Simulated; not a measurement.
TiOS as a Janus 1T monolayer, relaxed with r2SCAN, was run under altered settings. All numbers are computed, without spin polarisation but where a row says otherwise.

```yaml
crystal:
  lattice:
    - [3.16677, 0.00000, 0.00000]
    - [-1.58338, 2.74250, 0.00000]
    - [0.00000, 0.00000, 29.53605]
  atoms:
    - { symbol: Ti, position: [0.00000, 0.00000, 0.31361] }
    - { symbol: O, position: [0.33333, 0.66667, 0.34020] }
    - { symbol: S, position: [0.66667, 0.33333, 0.26032] }
```
Periodic in the plane only; c spans the vacuum.

The base run's other keys:
```yaml
crystal:
  periodic: [true, true, false]
kpoints:
  mp_grid: { grid: [6, 6, 1] }
hamiltonian:
  xc: pbesol
scf:
  occupations: { method: fixed }
  n_extra_bands: 4
```

It takes 10 iterations with 4983 plane waves at 420 eV and 7 k points, and leaves a mean stress of -1.75 N/m. The gap over this mesh is 0.567 eV. It ran on 4 threads of Arm Neoverse N1, with other jobs on the host.

Outcomes, with energy and stress as changes against the base:
```
                           setting            outcome  ΔF (meV/atom)  Δ mean stress (N/m)  gap on the mesh (eV)  iterations  wall time
kpoints.mp_grid.shift: [0, 0, 0.5]          converged            0.0                 0.00                 0.567           9      2.3 s
              scf.mixing.beta: 1.0          converged            0.0                 0.00                 0.567           9      2.2 s
 scf.occupations: fermi_dirac 0.05          converged            0.0                 0.00                 0.568          10      2.3 s
            basis.ecutrho_ratio: 8          converged            0.0                 0.00                 0.567           9      2.8 s
   scf.mixing.preconditioner: none          converged            0.0                 0.00                 0.567          10      2.3 s
   kpoints.mp_grid.grid: [3, 3, 1]          converged            +78                +1.77                 0.532          12      1.7 s
               scf.mixing.ndim: 30          converged            0.0                 0.00                 0.567          10      2.4 s
      hamiltonian.dispersion: d3bj          converged           -154                -0.89                 0.567          10      2.4 s
                basis.ecutwfc: 750          converged           -2.8                 0.00                 0.567          10      5.2 s
                basis.ecutwfc: 500          converged           -2.2                 0.00                 0.567          10      2.8 s
                basis.ecutwfc: 300  converged, warned           +212                +0.04                 0.563          11      1.8 s
                   scf.n_bands: 12            refused              –                    –                     –           –     0.03 s
```
A dash marks a value that wasn't obtained or can't be compared. Stress is positive in compression. The base took 2.3 s.

- kpoints.mp_grid.grid: [3, 3, 1]. The free energy moves by +78 meV an atom, the mean stress by +1.77 N/m and the gap on the mesh by -0.035 eV (to 0.532). The mesh is too coarse.
- hamiltonian.dispersion: d3bj. The free energy moves by -154 meV an atom, the mean stress by -0.89 N/m and the gap on the mesh by 0.000 eV (to 0.567). A pairwise correction adds to energy, forces and stress and leaves the bands alone.
- basis.ecutwfc: 750. 11921 plane waves in place of 4983. The free energy moves by -2.8 meV an atom, the mean stress by 0.00 N/m and the gap on the mesh by 0.000 eV (to 0.567). The base cutoff was converged to that degree.
- basis.ecutwfc: 300. 3089 plane waves in place of 4983. The free energy moves by +212 meV an atom, the mean stress by +0.04 N/m and the gap on the mesh by -0.004 eV (to 0.563). The basis is too small: these are errors of the cutoff. Warned: cutoff below recommended.
- scf.n_bands: 12. It is rejected at once. Error: YAML parse error: line 18 column 3: unknown field `n_bands`, expected one of max_iter, algorithm, n_extra_bands, self_checks, convergence, lower_state_search, omitted_lower_state_checks, lower_solution_reach, mixing, occupations, eigensolver, initial_density, exx

Within 1 meV an atom, 0.1 N/m and 0.005 eV of the base stay: kpoints.mp_grid.shift: [0, 0, 0.5]; scf.mixing.beta: 1.0; scf.occupations: fermi_dirac 0.05; basis.ecutrho_ratio: 8; scf.mixing.preconditioner: none; scf.mixing.ndim: 30.
